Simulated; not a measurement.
# What a trial cell of Bi3Ir relaxes into

Theory: DFT PBE, scalar-relativistic, plane waves, PAW.

Bi3Ir was placed on the ReO3 structure type (Pm-3m, No. 221), with Ir in place of Re, Bi in place of O, at a guessed volume.

The final relaxation ran on this input, with the default PAW datasets:

```yaml
crystal:
  lattice:
    - [5.4246917197, 0.0, 0.0]
    - [0.0, 5.4246917197, 0.0]
    - [0.0, 0.0, 5.4246917197]
  atoms:
    - { symbol: Bi, position: [0.5, 0.0, 0.0] }
    - { symbol: Bi, position: [0.0, 0.5, 0.0] }
    - { symbol: Bi, position: [0.0, 0.0, 0.5] }
    - { symbol: Ir, position: [0.0, 0.0, 0.0] }
basis:
  ecutwfc: 420
kpoints:
  mp_grid: { grid: [8, 8, 8] }
hamiltonian:
  xc: pbe
scf:
  occupations: { method: gaussian, width: 0.1 }
output:
  forces: true
  stress: true
  eigenvalues: true
relax:
  adjacent_minimum: "off"
  f_tol: 0.01
  max_steps: 80
  cell: { stress_tol: 0.05 }
```

Launched as:

```bash
dft run input.yaml --threads 1 --pin off --max-ram 2560MiB --backend cpu --events-out ev --progress --plain --runs-dir out
```

It took 45 s on 1 thread of Arm Neoverse V1, with other jobs on the host, peak memory 0.48 GiB.

End of the output:

```
SCF converged after 4 iterations
Free energy (F): -49122.062718 eV
Harris-Foulkes:  -49122.062718 eV  (|F-HF|=5.09e-11)
Internal energy: -49122.041562 eV  (E = F + TS)
E sigma→0 (E₀):  -49122.052140 eV
Entropy (-TS):   -0.021155 eV (-5.289 meV/atom)
Fermi energy:    7.540362 eV
--- Per-component energies (eV) ---
  E_band       = -800.845486
  E_kinetic    = 1530.705852
  E_local      = -8938.616229  (includes V_loc(G=0)·N_el)
  E_nonlocal   = 1755.580737
  E_hartree    = 3336.570215
  E_xc         = -717.942861
  E_vxc        = -727.594264  (∫ρ·V_xc dr)
  E_paw        = -41215.625830  (= ΣΔE_a)
  E_vpaw       = -1094.060683  (= ΣTr[D̂ρ^β])
  E_aug_tail   = -0.001247  (compensation charges beyond the density's cutoff)
  E_ewald      = -4872.712200
  E_smearing   = -0.021155  (= −TS)
  E_closure    =  0.000000  (closes the sum)
  Σ components = -49122.062718   (vs F -49122.062718, Δ=0.00e0)
--- Forces (eV/Å), atoms counted from 1 ---
  atom   1  Bi     0.00000000     0.00000000     0.00000000
  atom   2  Bi     0.00000000     0.00000000     0.00000000
  atom   3  Bi     0.00000000     0.00000000     0.00000000
  atom   4  Ir     0.00000000     0.00000000     0.00000000
  max |Σ_I F_I| component: 1.57e-28 eV/Å
--- Stress (GPa, compression-positive) ---
       -0.000068       0.000000       0.000000
        0.000000      -0.000068       0.000000
        0.000000       0.000000      -0.000068
  P = ⅓ Tr σ = -0.0001 GPa (-0.001 kbar)
--- Relaxed structure (3 steps of the walk, 3 accepted, 1 SCFs on fresh bases) ---
  F+E_penalty+E_count = -49122.06271782 eV   max|allowed force component| = 1.122e-28 eV/Å   (the final SCF, on the basis selected at the relaxed cell)
  cell:  # Å, volume = 159.2429 Å³
    - [5.420259, 0.000000, 0.000000]
    - [0.000000, 5.420259, 0.0]
    - [0.000000, 0.0, 5.420259]
  atoms:
    - { symbol: Bi, position: [0.500000, 0.000000, 0.000000] }
    - { symbol: Bi, position: [0.000000, 0.500000, 0.000000] }
    - { symbol: Bi, position: [0.000000, 0.000000, 0.500000] }
    - { symbol: Ir, position: [0.000000, 0.000000, 0.000000] }
```

Absolute energies hang on the potentials; compare differences alone.

The result has space group Pm-3m (No. 221). Bi has 2 Ir at 2.71 Å; Ir is coordinated by 6 Bi at 2.71 Å.

Against the elements it lies at 0.73 eV/atom. Energies over the elements count from the elements' standard structures at the same level, with no empirical corrections.

The k mesh leaves about 4 meV/atom of noise in metals. Spin–orbit coupling is left out.

A later test with randomly moved atoms lowered the energy by 282 meV/atom on a coarse mesh, so it isn't stable against such moves and is likely a saddle point held by symmetry.